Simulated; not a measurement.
**Relaxing BaF₂, relaxed from a CdCl2-type start to space group Fm-3m (read at 0.02 Å)**

**The experiment.** The Crystallography Open Database holds a cell as deposited of cubic BaF2 (space group Fm-3m), temperature not stated (1963): a = 6.200 Å, 19.86 Å³/atom.

Level of theory: DFT, PBE, scalar-relativistic, no spin polarisation; plane waves to 420 eV with PAW datasets, Γ-centred 10×10×10 mesh, 0.05 eV Gaussian smearing; PAW files: the program's generated set soft_2.

The start was a prototype's sites filled with these elements; the Crystallography Open Database holds the compound in this structure.

Starting cell, 32 % over the database's volume:

```
CELL_PARAMETERS angstrom
1.95587 1.12922 5.91333
-1.95587 1.12922 5.91333
0.00000 -2.25845 5.91333
ATOMIC_POSITIONS crystal
Ba 0.00000 0.00000 0.00000
F 0.25200 0.25200 0.25200
F 0.74800 0.74800 0.74800
```

The runs in order:

```
run  level    k-mesh                    kind  V (Å³/atom)  P (GPa)  E − E(final) (meV/atom)  gap on the mesh (eV)
  1    PBE  10×10×10  cell and atoms relaxed        20.31      0.0                      0.0                  6.73
  2    PBE  10×10×10  cell and atoms relaxed        20.31      0.0                      0.0                  6.73
```

The final structure (symmetry read at 0.01 Å). Symmetry: Fm-3m, No. 225, cubic system. The conventional cell has a = 6.247 Å, b = 6.247 Å, c = 6.247 Å, α = 90.00°, β = 90.00°, γ = 90.00°. Ba (site symmetry m-3m) is surrounded by 8 F at 2.70 to 2.71 Å. F (site symmetry -43m) has 4 Ba at 2.70 to 2.71 Å as nearest neighbours. (Neighbours are counted to 15 % beyond the shortest distance.)

```json
{"atom": "Ba", "site": "4a", "symmetry": "m-3m", "x": "0.0000", "y": "0.0000", "z": "0.0000"}
{"atom": "F", "site": "8c", "symmetry": "-43m", "x": "0.7500", "y": "0.2500", "z": "0.7500"}
```

- At the final geometry the gap, band path included, is 6.73 eV.
- The equation of state gives B0 = 54 GPa and B0′ = 4.7.
- The elastic tensor is positive definite (smallest eigenvalue 23 GPa).
- Against the elements' standard states, run alike and uncorrected, the formation energy is -3.89 eV/atom.
- The runs in the table took roughly 2.8 core-minutes.

**Reading the result.**

Within 0.6 eV of the edges the projected states are 97 % F 2p at the top of the valence band and 79 % Ba 6s at the bottom of the conduction band. Crossing the gap moves an electron from the anion's filled p shell to the metal's empty orbitals, as in ionic insulators.

Shannon's ionic radii give a check on the bond lengths: Ba²⁺ with 8 neighbours 1.42 Å + F⁻ 1.31 Å = 2.73 Å against a computed mean of 2.70 Å. Sums and bonds agree within 3 %, so ion sizes set the bond lengths.

Bader charges against formal ones: Ba +1.69 (+2), F −0.84 (−1). The cations give up 84 % of the formal charge; Bader charges stay under formal ones because the anions' density reaches into the cations' basins, though a share this high marks a strongly ionic bond.

**Against experiment.** PBE gives 6.247 Å and 20.31 Å³/atom, +2.3 % in volume (+0.8 % in length) from the database's cell. PBE usually overestimates volumes by a few per cent. The static lattice also lacks zero-point motion and thermal expansion, roughly 1.1 to 2.8 % in volume at 300 K (room temperature assumed) by Grüneisen's rule, γ·3k_BT/(B0·V0) with γ of 1 to 2.5, so its own overestimate is larger than the figure.

Kohn–Sham gaps of semilocal functionals lie under measured ones, often by a third or more. No spin–orbit coupling, a notable omission for heavy elements.
